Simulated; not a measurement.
Several occupations of a hcp lattice at one composition, 4 Ta, 12 Al. Sites, in fractions of the cell 2.903 -5.028 0.000; 2.903 5.028 0.000; 0.000 0.000 9.290 Å:

| cell | sites |
| --- | --- |
| all | Al (0.17 0.33 0.88), Al (0.33 0.67 0.12), Al (0.33 0.67 0.62), Al (0.83 0.17 0.62), Al (0.83 0.67 0.12), Al (0.83 0.67 0.62) |
| 1 | Al (0.17 0.33 0.38), Al (0.33 0.17 0.12), Al (0.33 0.17 0.62), Al (0.67 0.33 0.38), Al (0.67 0.83 0.38), Al (0.83 0.17 0.12), Ta (0.17 0.83 0.38), Ta (0.17 0.83 0.88), Ta (0.67 0.33 0.88), Ta (0.67 0.83 0.88) |
| 2 | Al (0.17 0.33 0.38), Al (0.17 0.83 0.38), Al (0.67 0.33 0.38), Al (0.67 0.33 0.88), Al (0.67 0.83 0.88), Al (0.83 0.17 0.12), Ta (0.17 0.83 0.88), Ta (0.33 0.17 0.12), Ta (0.33 0.17 0.62), Ta (0.67 0.83 0.38) |
| 3 | Al (0.17 0.83 0.38), Al (0.17 0.83 0.88), Al (0.33 0.17 0.12), Al (0.33 0.17 0.62), Al (0.67 0.33 0.88), Al (0.67 0.83 0.88), Ta (0.17 0.33 0.38), Ta (0.67 0.33 0.38), Ta (0.67 0.83 0.38), Ta (0.83 0.17 0.12) |

Each was relaxed without symmetry on coarser meshes and computed once more. Computed with an electronic-structure code, DFT PBE, scalar-relativistic, plane waves, PAW.

Plane waves to 420 eV, a k mesh through Γ of 7×7×4 on the computed 16-atom cell and Gaussian smearing (0.10 eV); no spin polarisation.

Warren–Cowley parameters of the first shell of the sublattice with most elements (negative: unlike neighbours preferred):
```tsv
cell	Al-Ta
1	0.00
2	-0.22
3	0.17
```

Question: Which occupation is lowest in energy, and by how much?

Answer: Cell 1.
```json
{"cell": "1", "E − E(lowest) (meV/atom)": "0.0", "V (Å³/atom)": "16.64"}
{"cell": "2", "E − E(lowest) (meV/atom)": "18.9", "V (Å³/atom)": "16.29"}
{"cell": "3", "E − E(lowest) (meV/atom)": "73.4", "V (Å³/atom)": "16.71"}
```

The final mesh leaves forces up to 0.15 eV/Å and stresses up to 1.1 GPa: the relaxation ran on a coarser mesh, so the cell's shape, its bonds and its energy belong partly to that mesh.

Spin–orbit coupling is left out, which can shift energies with elements as heavy as these.

Cost: 6 runs of about 18 core-minutes in all (earlier runs that led there not counted), on Arm Neoverse V1 (shared hosts).